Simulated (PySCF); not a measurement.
OH2, in a box:

```
O H
1.0
    10.00000    0.00000    0.00000
     0.00000   11.00000    0.00000
     0.00000    0.00000   10.00000
O H
1 2
Direct
  0.46284 0.52921 0.48231
  0.53976 0.56086 0.52790
  0.47673 0.44295 0.47890
```

Base run:

- Program: PySCF 2.14.0
- Functional: PBE
- Potentials or basis: def2-svp (all-electron)
- k mesh: 1 × 1 × 1
- Occupations: fixed
- Spin: no spin polarisation

Its results: gap between the frontier levels 7.02 eV.

Problem. The run is repeated on the same cell with these changes: functional from PBE to HSE03. What comes out?

Solution. Gap between the frontier levels 9.38 eV.

HSE03 gives the wider gap, since exact exchange removes part of the self-interaction.

Caveats: this is a molecule in a periodic box at the Γ point, so its band gap is the HOMO-LUMO gap; the basis of atomic orbitals isn't converged, which shifts pressures, moduli and gaps; this program's HSE differs a little from the usual definition (some runs).

Timing: of two timed runs behind this (inputs of 3 atoms), the shorter took 2.9 s of wall time and the longer 3.9 s, on 2 threads of Intel Xeon at 2.7 GHz. The hosts were shared with other jobs, which can slow a run.
